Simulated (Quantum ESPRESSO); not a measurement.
# N on fcc sites of Co(0001), stepped through the coverage, part 5 of 10

Aim: how the results for N on fcc sites of Co(0001) change with the coverage.

Quantum ESPRESSO 7.5; plane-wave DFT, PBE, GBRV ultrasoft pseudopotentials.

So far. Step 6 (Ground state, 0 ML): The vacuum levels are read from the outermost 0.7 Å of the cell on either side. Step 6 (Ground state, 0 ML): Inside the slab this potential holds the local part of the pseudopotentials, which can be repulsive at the nuclei; only its value in the vacuum has a meaning of its own.

**7. Relaxation with pw.x, 0.1667 ML**

System of this step: Co(0001), 3 layers, 6 sites a cell, 1 N on fcc sites. The cell holds 19 atoms: 18 Co and 1 N. Its edges and angles: a = 7.472 Å, b = 4.981 Å, c = 19.220 Å, α = 90.0°, β = 90.0°, γ = 60.0°. It derives from Co. Vacuum lies along c.

Input file m1.relax.in:

```
&control
  prefix = 'm1.relax'
  outdir = './out'
  pseudo_dir = './pseudo'
  nstep = 70
  forc_conv_thr = 0.0015
  calculation = 'relax'
/
&system
  ibrav = 0
  nat = 19
  ntyp = 2
  ecutwfc = 40
  ecutrho = 200
  occupations = 'smearing'
  smearing = 'mv'
  degauss = 0.02
  nspin = 2
  starting_magnetization(1) = 0.28
/
&electrons
  conv_thr = 1e-07
  mixing_beta = 0.3
  electron_maxstep = 120
  mixing_mode = 'local-TF'
/
&ions
/
ATOMIC_SPECIES
  Co  58.9332  co_pbe_v1.2.uspp.F.UPF
  N   14.0070  n_pbe_v1.2.uspp.F.UPF
CELL_PARAMETERS angstrom
  7.47224547600000 0.00000000000000 0.00000000000000
  2.49074849200000 4.31410293701956 0.00000000000000
  0.00000000000000 0.00000000000000 19.22005779648325
ATOMIC_POSITIONS crystal
  Co  0.888888888900 0.833333333300 0.360718550372 0 0 0
  Co  0.888888888900 0.333333333300 0.360718550372 0 0 0
  Co  0.222222222200 0.833333333300 0.360718550372 0 0 0
  Co  0.222222222200 0.333333333300 0.360718550372 0 0 0
  Co  0.555555555600 0.833333333300 0.360718550372 0 0 0
  Co  0.555555555600 0.333333333300 0.360718550372 0 0 0
  Co  0.111111111100 0.166666666700 0.465616020132 0 0 0
  Co  0.111111111100 0.666666666700 0.465616020132 0 0 0
  Co  0.444444444500 0.166666666700 0.465616020132 0 0 0
  Co  0.444444444500 0.666666666700 0.465616020132 0 0 0
  Co  0.777777777800 0.166666666700 0.465616020132 0 0 0
  Co  0.777777777800 0.666666666700 0.465616020132 0 0 0
  Co  0.888888888900 0.833333333300 0.570513489893
  Co  0.888888888900 0.333333333300 0.570513489893
  Co  0.222222222200 0.833333333300 0.570513489893
  Co  0.222222222200 0.333333333300 0.570513489893
  Co  0.555555555600 0.833333333300 0.570513489893
  Co  0.555555555600 0.333333333300 0.570513489893
  N   0.000000000000 0.000000000000 0.639281449628
K_POINTS automatic
  4 5 1 0 0 0
```

Launch:

```sh
OMP_NUM_THREADS=1 mpirun -n 8 pw.x -nk 1 -in m1.relax.in > m1.relax.out
```

What it wrote:

```text
[banner, memory and clock lines left out]
Program PWSCF v.7.5 starts
[...]
number of electrons       =       311.00
     number of Kohn-Sham states=          187
     kinetic-energy cutoff     =      40.0000  Ry
     charge density cutoff     =     200.0000  Ry
[...]
number of k points=    11  Marzari-Vanderbilt smearing, width (Ry)=  0.0200
[...]
Dense  grid:   199569 G-vectors     FFT dimensions: (  64,  45, 180)
[...]
negative rho (up, down):  2.521E-04 1.416E-04
     Starting wfcs are  238 randomized atomic wfcs
[...]
negative rho (up, down):  1.839E-01 1.097E-01
[...]
estimated scf accuracy    <     562.13624643 Ry
     total magnetization       =    30.93 Bohr mag/cell
     absolute magnetization    =    33.21 Bohr mag/cell
[...]
negative rho (up, down):  1.472E-01 9.286E-02
[...]
estimated scf accuracy    <      23.53458194 Ry
     total magnetization       =    41.84 Bohr mag/cell
     absolute magnetization    =    44.50 Bohr mag/cell
[...]
negative rho (up, down):  7.747E-02 4.761E-02
[...]
estimated scf accuracy    <       4.26797229 Ry
     total magnetization       =    37.47 Bohr mag/cell
     absolute magnetization    =    40.74 Bohr mag/cell
[...]
negative rho (up, down):  1.447E-02 7.120E-03
[...]
estimated scf accuracy    <       1.11509000 Ry
     total magnetization       =    34.25 Bohr mag/cell
     absolute magnetization    =    37.67 Bohr mag/cell
[...]
negative rho (up, down):  2.309E-04 1.392E-04
[...]
estimated scf accuracy    <       0.65717974 Ry
     total magnetization       =    33.70 Bohr mag/cell
     absolute magnetization    =    37.23 Bohr mag/cell
[...]
estimated scf accuracy    <       0.29301550 Ry
     total magnetization       =    32.81 Bohr mag/cell
     absolute magnetization    =    36.32 Bohr mag/cell
[...]
negative rho (up, down):  1.429E-04 1.924E-04
[...]
estimated scf accuracy    <       0.19187136 Ry
     total magnetization       =    31.51 Bohr mag/cell
     absolute magnetization    =    35.01 Bohr mag/cell
[...]
negative rho (up, down):  1.290E-04 1.681E-04
[...]
estimated scf accuracy    <       0.12592926 Ry
     total magnetization       =    30.68 Bohr mag/cell
     absolute magnetization    =    34.07 Bohr mag/cell
[...]
estimated scf accuracy    <       0.10280283 Ry
     total magnetization       =    30.59 Bohr mag/cell
     absolute magnetization    =    33.92 Bohr mag/cell
[...]
negative rho (up, down):  3.410E-03 2.986E-03
[...]
estimated scf accuracy    <       0.07462036 Ry
     total magnetization       =    30.56 Bohr mag/cell
     absolute magnetization    =    33.75 Bohr mag/cell
[...]
negative rho (up, down):  6.441E-03 5.714E-03
[...]
estimated scf accuracy    <       0.03109089 Ry
     total magnetization       =    30.24 Bohr mag/cell
     absolute magnetization    =    33.18 Bohr mag/cell
[...]
negative rho (up, down):  7.299E-03 6.350E-03
[...]
estimated scf accuracy    <       0.02154100 Ry
     total magnetization       =    30.19 Bohr mag/cell
     absolute magnetization    =    33.14 Bohr mag/cell
[...]
negative rho (up, down):  8.432E-03 7.275E-03
[...]
estimated scf accuracy    <       0.01861780 Ry
     total magnetization       =    30.18 Bohr mag/cell
     absolute magnetization    =    33.26 Bohr mag/cell
[...]
negative rho (up, down):  9.060E-03 7.740E-03
[...]
estimated scf accuracy    <       0.01197446 Ry
     total magnetization       =    30.22 Bohr mag/cell
     absolute magnetization    =    33.38 Bohr mag/cell
[...]
negative rho (up, down):  6.942E-03 5.980E-03
[...]
estimated scf accuracy    <       0.00729490 Ry
     total magnetization       =    30.23 Bohr mag/cell
     absolute magnetization    =    33.45 Bohr mag/cell
[...]
negative rho (up, down):  6.447E-03 5.720E-03
[...]
estimated scf accuracy    <       0.00451046 Ry
     total magnetization       =    30.35 Bohr mag/cell
     absolute magnetization    =    33.61 Bohr mag/cell
[...]
negative rho (up, down):  5.703E-03 5.179E-03
[...]
estimated scf accuracy    <       0.00207722 Ry
     total magnetization       =    30.44 Bohr mag/cell
     absolute magnetization    =    33.73 Bohr mag/cell
[...]
negative rho (up, down):  5.068E-03 4.504E-03
[...]
estimated scf accuracy    <       0.00047378 Ry
     total magnetization       =    30.53 Bohr mag/cell
     absolute magnetization    =    33.84 Bohr mag/cell
[...]
negative rho (up, down):  2.555E-03 2.224E-03
[...]
estimated scf accuracy    <       0.00023926 Ry
     total magnetization       =    30.56 Bohr mag/cell
     absolute magnetization    =    33.87 Bohr mag/cell
[...]
negative rho (up, down):  1.502E-03 1.443E-03
[...]
estimated scf accuracy    <       0.00011990 Ry
     total magnetization       =    30.57 Bohr mag/cell
     absolute magnetization    =    33.85 Bohr mag/cell
[...]
negative rho (up, down):  1.158E-03 1.148E-03
[...]
estimated scf accuracy    <       0.00007738 Ry
     total magnetization       =    30.56 Bohr mag/cell
     absolute magnetization    =    33.84 Bohr mag/cell
[...]
negative rho (up, down):  1.114E-03 1.169E-03
[...]
estimated scf accuracy    <       0.00002206 Ry
     total magnetization       =    30.58 Bohr mag/cell
     absolute magnetization    =    33.84 Bohr mag/cell
[...]
negative rho (up, down):  5.745E-04 6.283E-04
[...]
estimated scf accuracy    <       0.00001193 Ry
     total magnetization       =    30.58 Bohr mag/cell
     absolute magnetization    =    33.84 Bohr mag/cell
[...]
negative rho (up, down):  6.926E-04 7.072E-04
[...]
estimated scf accuracy    <       0.00000727 Ry
     total magnetization       =    30.57 Bohr mag/cell
     absolute magnetization    =    33.83 Bohr mag/cell
[...]
negative rho (up, down):  4.936E-04 4.847E-04
[...]
estimated scf accuracy    <       0.00000327 Ry
     total magnetization       =    30.58 Bohr mag/cell
     absolute magnetization    =    33.83 Bohr mag/cell
[...]
negative rho (up, down):  4.054E-04 3.747E-04
[...]
estimated scf accuracy    <       0.00000190 Ry
     total magnetization       =    30.58 Bohr mag/cell
     absolute magnetization    =    33.82 Bohr mag/cell
[...]
negative rho (up, down):  2.605E-04 2.169E-04
[...]
estimated scf accuracy    <       0.00000069 Ry
     total magnetization       =    30.58 Bohr mag/cell
     absolute magnetization    =    33.82 Bohr mag/cell
[...]
negative rho (up, down):  2.020E-04 1.692E-04
[...]
estimated scf accuracy    <       0.00000022 Ry
     total magnetization       =    30.58 Bohr mag/cell
     absolute magnetization    =    33.82 Bohr mag/cell
[...]
negative rho (up, down):  1.594E-04 1.404E-04
[...]
the Fermi energy is     2.4369 ev
!    total energy              =   -5392.26627737 Ry
     estimated scf accuracy    <       0.00000008 Ry
     smearing contrib. (-TS)   =      -0.00007790 Ry
     internal energy E=F+TS    =   -5392.26619947 Ry
[...]
one-electron contribution =  -33370.16762919 Ry
     hartree contribution      =   16704.45769503 Ry
     xc contribution           =    -592.52537843 Ry
     ewald contribution        =   11865.96911312 Ry
     total magnetization       =    30.57 Bohr mag/cell
     absolute magnetization    =    33.82 Bohr mag/cell
     convergence has been achieved in  29 iterations
     negative rho (up, down):  1.594E-04 1.404E-04
[...]
Total force =     0.176931     Total SCF correction =     0.000559
[...]
negative rho (up, down):  2.214E-04 2.195E-04
[...]
negative rho (up, down):  4.392E-04 4.549E-04
[...]
estimated scf accuracy    <       0.25943809 Ry
     total magnetization       =    30.71 Bohr mag/cell
     absolute magnetization    =    33.86 Bohr mag/cell
[...]
negative rho (up, down):  3.907E-04 3.948E-04
[...]
estimated scf accuracy    <       0.07278712 Ry
     total magnetization       =    30.40 Bohr mag/cell
     absolute magnetization    =    33.66 Bohr mag/cell
[...]
negative rho (up, down):  3.788E-04 3.756E-04
[...]
estimated scf accuracy    <       0.02823727 Ry
     total magnetization       =    30.43 Bohr mag/cell
     absolute magnetization    =    33.66 Bohr mag/cell
[...]
negative rho (up, down):  3.761E-04 3.646E-04
[...]
estimated scf accuracy    <       0.00823007 Ry
     total magnetization       =    30.35 Bohr mag/cell
     absolute magnetization    =    33.60 Bohr mag/cell
[...]
negative rho (up, down):  5.064E-04 4.153E-04
[...]
estimated scf accuracy    <       0.00305180 Ry
     total magnetization       =    30.34 Bohr mag/cell
     absolute magnetization    =    33.59 Bohr mag/cell
[...]
negative rho (up, down):  4.827E-04 4.008E-04
[...]
estimated scf accuracy    <       0.00030451 Ry
     total magnetization       =    30.28 Bohr mag/cell
     absolute magnetization    =    33.53 Bohr mag/cell
[...]
negative rho (up, down):  4.500E-04 3.776E-04
[...]
estimated scf accuracy    <       0.00009717 Ry
     total magnetization       =    30.27 Bohr mag/cell
     absolute magnetization    =    33.52 Bohr mag/cell
[...]
negative rho (up, down):  4.002E-04 3.443E-04
[...]
estimated scf accuracy    <       0.00006273 Ry
     total magnetization       =    30.24 Bohr mag/cell
     absolute magnetization    =    33.49 Bohr mag/cell
[...]
negative rho (up, down):  3.296E-04 2.911E-04
[...]
estimated scf accuracy    <       0.00005949 Ry
     total magnetization       =    30.23 Bohr mag/cell
     absolute magnetization    =    33.48 Bohr mag/cell
[...]
negative rho (up, down):  2.935E-04 2.566E-04
[...]
estimated scf accuracy    <       0.00002547 Ry
     total magnetization       =    30.22 Bohr mag/cell
     absolute magnetization    =    33.47 Bohr mag/cell
[...]
negative rho (up, down):  2.798E-04 2.440E-04
[...]
estimated scf accuracy    <       0.00000652 Ry
     total magnetization       =    30.21 Bohr mag/cell
     absolute magnetization    =    33.46 Bohr mag/cell
[...]
negative rho (up, down):  2.548E-04 2.192E-04
[...]
estimated scf accuracy    <       0.00000449 Ry
     total magnetization       =    30.21 Bohr mag/cell
     absolute magnetization    =    33.45 Bohr mag/cell
[...]
negative rho (up, down):  2.444E-04 2.091E-04
[...]
estimated scf accuracy    <       0.00000134 Ry
     total magnetization       =    30.20 Bohr mag/cell
     absolute magnetization    =    33.45 Bohr mag/cell
[...]
negative rho (up, down):  2.250E-04 1.901E-04
[...]
estimated scf accuracy    <       0.00000104 Ry
     total magnetization       =    30.20 Bohr mag/cell
     absolute magnetization    =    33.45 Bohr mag/cell
[...]
negative rho (up, down):  2.062E-04 1.719E-04
[...]
estimated scf accuracy    <       0.00000031 Ry
     total magnetization       =    30.20 Bohr mag/cell
     absolute magnetization    =    33.44 Bohr mag/cell
[...]
negative rho (up, down):  1.974E-04 1.637E-04
[...]
estimated scf accuracy    <       0.00000012 Ry
     total magnetization       =    30.20 Bohr mag/cell
     absolute magnetization    =    33.44 Bohr mag/cell
[...]
negative rho (up, down):  1.715E-04 1.397E-04
[...]
negative rho (up, down):  1.711E-04 1.458E-04
[...]
estimated scf accuracy    <          1.3E-09 Ry
     total magnetization       =    29.66 Bohr mag/cell
     absolute magnetization    =    32.83 Bohr mag/cell
[...]
negative rho (up, down):  1.696E-04 1.442E-04
[...]
```

Run time: 3.3 h. Hardware: 8 MPI ranks of Arm Neoverse N1, shared host; peak memory 2.7 GiB.

Relaxation path:

| step | energy less that of the first step (eV) | largest force (eV/Å) |
| --- | --- | --- |
| 1 | 0.0000 | 3.6345 |
| 2 | -0.3609 | 2.5530 |
| 3 | -0.5732 | 0.9531 |
| 4 | -0.6236 | 0.6070 |
| 5 | -0.6485 | 0.4215 |
| 6 | -0.6642 | 0.1306 |
| 7 | -0.6656 | 0.0969 |
| 8 | -0.6670 | 0.0925 |
| 9 | -0.6682 | 0.0837 |
| 10 | -0.6691 | 0.0464 |
| 11 | -0.6693 | 0.0369 |

The atoms that moved most (Å):

| atom | dx | dy | dz | length |
| --- | --- | --- | --- | --- |
| N19 | 0.003 | -0.004 | -0.268 | 0.268 |
| Co16 | 0.020 | -0.017 | -0.067 | 0.072 |
| Co14 | -0.017 | 0.028 | 0.062 | 0.070 |
| Co18 | -0.021 | 0.017 | -0.060 | 0.066 |
| Co13 | -0.028 | -0.004 | 0.059 | 0.065 |
| Co15 | 0.023 | -0.002 | 0.054 | 0.059 |
| Co17 | 0.001 | -0.002 | -0.051 | 0.051 |

The relaxation lowers the energy by 35 meV an atom. On the free atoms the largest force ends at 0.037 eV/Å.

Read from the output:

```
free energy            : -73366.1895 eV
Fermi energy           : 2.546 eV
magnetization          : 29.65 μB
absolute magnetization : 32.82 μB
```

(Continued in part 6 of 10.)

[Logs are printed without paths, hosts, clocks, repeated set-up lines and the standing remarks that a program may print on its own settings, such as how far it seeks lower states.]

[Hosts, paths, dates, database ids (printed as entryN), source tags and the programs' standing remarks are cut or masked in the printed files.]

[Maps of the electrostatic potential energy from the unnamed code leave out the sawtooth potential of an applied field or a dipole correction, so their vacuum need not be flat; planar profiles and work functions include it.]
